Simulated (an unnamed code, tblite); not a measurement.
# B2AsN with GFN1-xTB from a Python script

These are simulated results from tblite 0.8.0, not measurements. The cell was built from a prototype and was relaxed with r2SCAN in plane waves (unnamed code). It may be hypothetical. All runs are without spin polarisation.

Space group P-4m2 (No. 115), tetragonal; a = 2.989 Å, c = 4.274 Å in the conventional setting, 9.54 Å³ an atom. N is surrounded by 4 B at 1.72 Å; B is surrounded by 2 N at 1.72 Å and 2 As at 1.97 Å; As is surrounded by 4 B at 1.97 Å.

tblite solves periodic systems at the zone centre alone, so the script builds a cluster of 3×3×2 conventional cells (72 atoms), which folds in a coarse mesh of k points.

The script, run.py:

```python
import json
from ase import Atoms
from ase.build import make_supercell
from ase.units import Bohr, GPa, Hartree
from tblite.interface import Calculator

atoms = Atoms(['N', 'B', 'As', 'B'],
              cell=[[2.98864955, 0.0, 0.0], [0.0, 2.98864955, 0.0], [0.0, 0.0, 4.27447267]],
              scaled_positions=[[0.0, 0.0, 0.0], [0.0, 0.5, 0.801354028], [0.5, 0.5, 0.5], [0.5, 0.0, 0.198645972]],
              pbc=True)
cluster = make_supercell(atoms, [[3, 0, 0], [0, 3, 0], [0, 0, 2]])
calc = Calculator('GFN1-xTB', cluster.numbers, cluster.positions / Bohr, lattice=cluster.cell[:] / Bohr, periodic=cluster.pbc)
calc.set('temperature', 0.02 / Hartree)
calc.set('max-iter', 150)
res = calc.singlepoint()
levels = res.get('orbital-energies') * Hartree
nv = round(res.get('orbital-occupations').sum() / 2)
cells = len(cluster) // len(atoms)
out = {'energy_per_cell': res.get('energy') * Hartree / cells, 'homo': levels[nv - 1], 'lumo': levels[nv],
       'stress': (-res.get('virial') * Hartree / cluster.get_volume() / GPa).tolist(), 'charges': res.get('charges')[:len(atoms)].tolist(), 'electrons': 2 * nv / cells}
json.dump(out, open('results.json', 'w'))
for key, value in out.items():
    print(key, value)
```

Command: `python run.py`.

Output:

```
------------------------------------------------------------
  cycle        total energy    energy error   density error
------------------------------------------------------------
      1     -147.5565703516  -1.4798372E+02   8.2036171E-01
      2     -143.8405890431   3.7159813E+00   5.6417005E-01
      3     -136.6178030976   7.2227859E+00   6.2265929E-01
      4     -151.6013147586  -1.4983512E+01   1.6559119E-01
      5     -152.0244079268  -4.2309317E-01   1.2384665E-02
      6     -152.0245685686  -1.6064180E-04   7.5551066E-03
      7     -152.0252985426  -7.2997401E-04   1.0889731E-03
      8     -152.0253195593  -2.1016733E-05   3.3897282E-04
      9     -152.0253294075  -9.8481882E-06   2.4107845E-05
     10     -152.0253294170  -9.5151904E-09   9.8159277E-06
------------------------------------------------------------

energy_per_cell -229.8233291248691
homo -8.579328350391405
lumo -6.409283941499705
stress [[6.786084078346146, -6.617359461405718e-07, -1.7887399948799643e-06], [-6.617359457540931e-07, 6.786105065284081, -6.43001814409817e-07], [-1.7887399953024726e-06, -6.430018152606301e-07, -6.018657648946699]]
charges [-0.40478343362421065, 0.14787121581718732, 0.1090318333889162, 0.1478882749406223]
electrons 16.0
```

The cycle table is in hartree for the whole cluster, and the lines after it are in eV (the energy for one cell). The printed stress is in GPa and positive in compression, and the pressure is its mean diagonal.

GFN1-xTB gives a gap of 2.17 eV. On the same cell, plane-wave PBE (unnamed code, 8×8×6 k points and the special points) gives no gap at the points read and r2SCAN a gap of 0.17 eV; on shared hosts these took about 4.1 and 10 core-seconds on the 4-atom cell. Semilocal gaps usually lie below measured ones. It shows a gap where PBE has none, though the cluster may miss the k points where PBE's bands overlap. xTB was fitted to molecules, so gaps, charges and pressures of solids can be far off, and the gap also depends on the size of the cluster.

The same script was run on cells scaled at fixed shape and fractional coordinates:

```json
{"volume (Å³/atom)": "8.40", "energy (meV/atom)": "150.9", "pressure (GPa, positive in compression)": "44.36", "gap (eV)": "2.20"}
{"volume (Å³/atom)": "8.97", "energy (meV/atom)": "38.4", "pressure (GPa, positive in compression)": "19.96", "gap (eV)": "2.19"}
{"volume (Å³/atom)": "9.54", "energy (meV/atom)": "0.0", "pressure (GPa, positive in compression)": "2.52", "gap (eV)": "2.17"}
{"volume (Å³/atom)": "10.12", "energy (meV/atom)": "14.5", "pressure (GPa, positive in compression)": "-9.87", "gap (eV)": "1.99"}
{"volume (Å³/atom)": "10.69", "energy (meV/atom)": "66.0", "pressure (GPa, positive in compression)": "-18.46", "gap (eV)": "1.51"}
```

A Birch-Murnaghan fit puts the minimum at 9.65 Å³/atom, 1.1 % above the given cell, with a bulk modulus of 231 GPa at fixed shape.

xTB was fitted mostly to molecules, and a small cluster samples few k points, so gaps, pressures and kinks along a curve can be far from a solid's.

Spin-orbit coupling is left out.
